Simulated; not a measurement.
# A sheet of WSO under strain

A free-standing layer, 3 atoms in a cell of 2.989 × 2.989 Å at 120° (1H type), 2.81 Å between its outer nuclei, built from a prototype, its stability not tested in these runs. The program: PBE+D3(BJ), PAW, 420 eV, 12×12×1 mesh. It is strained by x per cent equally along both axes, atoms relaxed; y is the tensile stress along x per length. The small cell can't ripple, as a free sheet would under compression.

```
x (%) y (N/m)
 -4.0   -11.91
 -2.0    -5.46
  0.0     0.01
  2.0     4.63
  4.0     8.51
  7.0        ?
```

Problem. Fit y = c1 x + c2 x² to the other rows, give the stiffness, and predict the missing row.

Solution. Least squares on the rows shown. y = 2.546 x − 0.1061 x². The stiffness C11 + C12 is 100 c1 = 255 N/m, and the parabola would peak at x = 12 %, far outside the rows, so that is no strength. At x = 7.0 the fit asked for gives 12.62 N/m. The run gave 13.15 N/m, so the fit is 0.53 N/m too low, 2.1 % of the span of the series, against an rms of 0.03 N/m on the fitted rows. The row lies outside the fitted range. With a term in x³ added, a fit to the same known rows predicts 13.25 N/m, so most of the miss is curvature that the known rows already hold.

Spin–orbit coupling is left out, which can shift energies with elements as heavy as these.

Wall times with 3 atoms in the input, where recorded: PBE+D3(BJ) cell relaxation, 21 s; PBE+D3(BJ) relaxation (5 runs), 32 to 51 s each. They ran on one thread (processor not recorded). Each time covers all that its run computed. The program was a development build.
